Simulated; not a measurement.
TePd:

```xyz
2
Lattice="4.0348 0.0000 0.0000 -2.0174 3.4942 0.0000 0.0000 0.0000 3.9377" Properties=species:S:1:pos:R:3 pbc="T T T"
Pd    0.0000    0.0000    0.0000
Te    2.0174    1.1647    1.9689
```

Measurements of this composition are mostly on another form, of space group No. 194.

| Quantity | Value |
| --- | --- |
| Program | unnamed code |
| Task | single point |
| Functional | PBE |
| Potentials or basis | built-in PAW |
| Cutoff | 420 eV (not typed: the program's choice for these potentials) |
| k mesh | 8 × 8 × 7 |
| Occupations | fermi-dirac, width 0.05 eV |
| Spin | no spin polarisation |

On this cell: pressure -11.1 GPa; largest force under 0.003 eV/Å; band gap on the k mesh none (metal or under the smearing width).

The same run follows on a disturbed copy (atoms moved at random, drawn with an rms of 0.05 Å):

```
Pd Te
1.0
     4.03477    0.00000    0.00000
    -2.01739    3.49422    0.00000
     0.00000    0.00000    3.93774
Pd Te
1 1
Cartesian
  0.0271 0.0113 -0.0529
  1.9645 1.1512 1.9899
```

Q: What changes?

A: The energy (extrapolated to zero smearing) moves by -3.6 meV/atom; pressure -11.0 GPa; largest force 0.125 eV/Å; band gap on the k mesh none (metal or under the smearing width).

Forces in eV/Å, atoms in the order of the input:
```
Pd   0.049  0.018 -0.114
Te  -0.049 -0.018  0.114
```

Stress tensor (GPa, compression positive):
```
 -9.51  -0.54  -0.14
 -0.54  -9.23  -0.05
 -0.14  -0.05 -14.20
```

The energy falls, though the first cell shows no forces: that form is unstable against this distortion, unless noise or another electronic state is at work.

Time and hardware: of two timed runs behind this (PBE single point; inputs of 2 atoms), the shorter took 3.1 s of wall time and the longer 11 s, on one thread of Intel Xeon at 2.3 GHz. Launch command: `dft run input.yaml --threads 1 --pin off --max-ram 3584MiB --backend cpu --events-out ev --progress --plain --runs-dir out`. The hosts were shared, and the program was a development build.
